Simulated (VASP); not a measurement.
CF4, 5 atoms in the cell. The cell holds a molecule in a box, 5 atoms: a = 12.543 Å, b = 13.043 Å, c = 13.543 Å, α = 90.00°, β = 90.00°, γ = 90.00°. 

| Quantity | Value |
| --- | --- |
| Program | VASP 6.6.1 |
| Task | single point |
| Functional | PBE |
| Dispersion | D4 |
| Potentials or basis | VASP PAW PBE potentials, release 64 (C, F) |
| Cutoff | 400 eV |
| k mesh | 1 × 1 × 1 |
| Occupations | gaussian, width 0.01 eV |
| Spin | no spin polarisation |
| Further INCAR settings | ALGO = Fast; EDIFF = 1e-06; ISYM = 0 |

Potentials or basis: VASP PAW PBE potentials, release 64 (C, F).

Command:

```bash
$ cat potpaw_PBE.64/C/POTCAR potpaw_PBE.64/F/POTCAR > POTCAR
$ mpirun -np 4 vasp_gam > vasp.out
```

Hardware: 4 MPI ranks on Intel(R) Xeon(R) 6975P-C (Granite Rapids), on a shared host.

Task: How long does it take, and how much memory?

Result: Run time: 16 s on 4 MPI ranks on Intel(R) Xeon(R) 6975P-C (Granite Rapids), on a shared host, peak memory 0.46 GiB a rank. Counts: scf iterations 17, k points 1.
